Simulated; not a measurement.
Ti3SiO8 on the sites of polar orthorhombic HfO2 (relaxed group P2) at its r2SCAN geometry, run in a plane-wave code at 2 levels of theory. No spin polarisation and no zero-point or thermal motion; the cell was built from a prototype and may be hypothetical.

The r2SCAN input:
```yaml
crystal:
  lattice:
    - [4.4398296821, 0.0410554323, -0.000401602]
    - [0.0415560235, 4.8027511095, -0.0001410868]
    - [0.0004444814, 0.0001222214, 5.3585433511]
  atoms:
    - { symbol: Si, position: [0.2500004747, 0.2043329589, 0.0930316533] }
    - { symbol: Ti, position: [0.2499994081, 0.7043359115, 0.4173391728] }
    - { symbol: Ti, position: [0.7500075803, 0.2043359477, 0.5919200508] }
    - { symbol: Ti, position: [0.7499921005, 0.7043378257, 0.9364227909] }
    - { symbol: O, position: [0.0264415338, 0.3679598216, 0.3481035808] }
    - { symbol: O, position: [0.0324055172, 0.8992232142, 0.1238784564] }
    - { symbol: O, position: [0.5294245411, 0.5426909817, 0.6335880767] }
    - { symbol: O, position: [0.5006969157, 1.0459529527, 0.8750710869] }
    - { symbol: O, position: [0.4735616045, 1.0407025451, 0.3481034551] }
    - { symbol: O, position: [0.467594449, 0.509440112, 0.1238792653] }
    - { symbol: O, position: [0.9992998259, 0.3627129578, 0.8750711806] }
    - { symbol: O, position: [0.9705760492, 0.8659747709, 0.6335912303] }
kpoints:
  mp_grid: { grid: [6, 6, 6] }
  band_path:
    path:
      - [0.0, 0.0, 0.0]
      - [0.0, -2.563e-06, 0.5]
      - [0.0, 0.499997437, 0.5]
      - [0.0, 0.5, 0.0]
      - [0.5, 0.5, -4.4021e-06]
      - [0.5, 0.499997437, 0.4999955979]
      - [0.5, -2.563e-06, 0.4999955979]
      - [0.5, 0.0, -4.4021e-06]
    npoints: 1
hamiltonian:
  xc: r2scan
scf:
  occupations: { method: fixed }
  n_extra_bands: 7
output:
  forces: true
  stress: true
  eigenvalues: true
```

Main results, then, where recorded, the levels near the gap in eV from the Fermi energy (columns number the bands from 0), one row a point of the path (Γ, Z, D, B, A, E, C₂, Y₂):
```
Crystal: 12 atoms, lattice volume = 114.253 Å³
Symmetry: 1 space group operations
Space group: P1 (ITA 1)
```
```
Basis set: ecut = 500 eV, 2891 PW (Γ)
Bands: 51, of which v1, the nominal top of the filled ones, is band 44 counted from 1 (43 counted from 0)
k-points: 112 of 216 (time reversal used)
Free energy (F): -12718.070663 eV
Fermi energy:    9.218832 eV
--- Forces (eV/Å), atoms counted from 1 ---
  atom   1  Si    -0.00008    -0.00005    -0.00062
  atom   2  Ti      0.00006    -0.00002    -0.00024
  atom   3  Ti     0.00000      0.00004    -0.00001
  atom   4  Ti      0.00002    -0.00008      0.00038
  atom   5  O       0.00040      0.00055      0.00049
  atom   6  O     -0.00005    -0.00066      0.00114
  atom   7  O     -0.00085      0.00101    -0.00115
  atom   8  O     -0.00052      0.00027    -0.00017
  atom   9  O     -0.00043    -0.00045      0.00046
  atom  10  O       0.00008      0.00082      0.00111
  atom  11  O       0.00056    -0.00039    -0.00015
  atom  12  O       0.00081    -0.00104    -0.00127
--- Stress (GPa, compression-positive) ---
        0.019519       0.001275       0.000497
        0.001274       0.014351       0.000467
        0.000497       0.000467       0.010151
  P = ⅓ Tr σ = 0.0147 GPa (0.147 kbar)
```
```tsv
band_39	band_40	band_41	band_42	band_43	band_44	band_45	band_46
-0.909	-0.610	-0.575	-0.191	0.000	2.806	2.913	3.072
-1.329	-1.241	-1.186	-0.385	-0.176	2.796	3.105	3.242
-1.691	-0.907	-0.873	-0.505	-0.482	2.826	2.905	3.169
-0.965	-0.769	-0.574	-0.467	-0.388	2.571	2.913	3.210
-1.252	-0.945	-0.848	-0.505	-0.315	3.050	3.069	3.141
-1.291	-1.105	-1.079	-0.917	-0.793	2.917	3.034	3.190
-1.457	-1.059	-0.737	-0.558	-0.474	3.138	3.212	3.216
-1.449	-0.652	-0.621	-0.355	-0.281	3.159	3.226	3.377
```

The r2SCAN gap is indirect, 2.57 eV (Γ to B), below the direct gap of 2.81 eV at Γ.

Q: In the first input these blocks are replaced (the band path and keys that only write files left aside):
```yaml
kpoints:
  mp_grid: { grid: [4, 4, 4] }
hamiltonian:
  xc: pbe0
```
What comes out?

A:
```
Basis set: ecut = 420 eV, 2205 PW (Γ)
Bands: 51, of which v1, the nominal top of the filled ones, is band 44 counted from 1 (43 counted from 0)
k-points: 36 of 64 (time reversal used)
Exchange kernel: α = 0.2500, full range, Wigner–Seitz truncation, v(0) = 12874.0747 eV·Å³, q-mesh 4×4×4
hybrid outer 1: dexx = +1.344e-1 eV, tail = 3.80e-4 eV
hybrid outer 2: dexx = +8.694e-5 eV, tail = 3.43e-7 eV, Δε = 1.64e-2 eV, ΔF = 2.66e-2 eV/Å
hybrid outer 3: dexx = +6.455e-8 eV, tail = 1.81e-8 eV, Δε = 3.63e-4 eV, ΔF = 2.73e-4 eV/Å
Free energy (F): -12688.714502 eV
Fermi energy:    8.120176 eV
--- Forces (eV/Å), atoms counted from 1 ---
  atom   1  Si    -0.00008    -0.00005      0.01653
  atom   2  Ti      0.00006    -0.00001    -0.03481
  atom   3  Ti      0.00002      0.00005      0.00960
  atom   4  Ti      0.00001    -0.00007    -0.02144
  atom   5  O       0.03470      0.08424      0.11431
  atom   6  O     -0.04044    -0.14722      0.01678
  atom   7  O       0.05573    -0.04140    -0.05013
  atom   8  O       0.18186    -0.08737    -0.06581
  atom   9  O     -0.03473    -0.08416      0.11427
  atom  10  O       0.04047      0.14739      0.01673
  atom  11  O     -0.18183      0.08721    -0.06580
  atom  12  O     -0.05577      0.04139    -0.05026
--- Stress (GPa, compression-positive) ---
       -2.859782      -0.007089       0.000501
       -0.007088      -3.180137       0.000499
        0.000501       0.000499      -2.765096
  P = ⅓ Tr σ = -2.9350 GPa (-29.350 kbar)
```
```tsv
band_39	band_40	band_41	band_42	band_43	band_44	band_45	band_46
-0.941	-0.579	-0.545	-0.144	0.000	4.799	4.921	5.092
-1.399	-1.315	-1.219	-0.379	-0.164	4.785	5.124	5.284
-1.744	-0.932	-0.897	-0.531	-0.516	4.807	4.921	5.237
-0.977	-0.782	-0.585	-0.482	-0.413	4.508	4.915	5.269
-1.309	-0.977	-0.887	-0.548	-0.318	5.066	5.098	5.187
-1.349	-1.151	-1.123	-0.948	-0.839	4.891	5.075	5.217
-1.499	-1.054	-0.709	-0.583	-0.495	5.176	5.246	5.293
-1.469	-0.657	-0.636	-0.351	-0.293	5.177	5.275	5.455
```
With PBE0 the valence top lies at Γ and the conduction bottom at B, 4.51 eV higher; the smallest vertical gap, at Γ, is 4.80 eV. With the atoms held, the mean pressure is -2.9 GPa (compression positive). The stress of a hybrid is loosely converged here.

Small level splittings and stresses of the hybrids carry the error of their coarser meshes.

Totals of different functionals can't be compared.

Wall time of the runs with 12 atoms in the input: r2SCAN single point, 9.1 s; PBE band structure, 16 s; PBE0 single point, 85 s; r2SCAN relaxation, 89 s; PBE relaxation, 2.6 min. They ran on one NVIDIA H100 GPU, with 2 threads of AMD EPYC 7R13 (Zen 3). Each time covers all that its run computed. The hosts were shared, and the program was a development build.
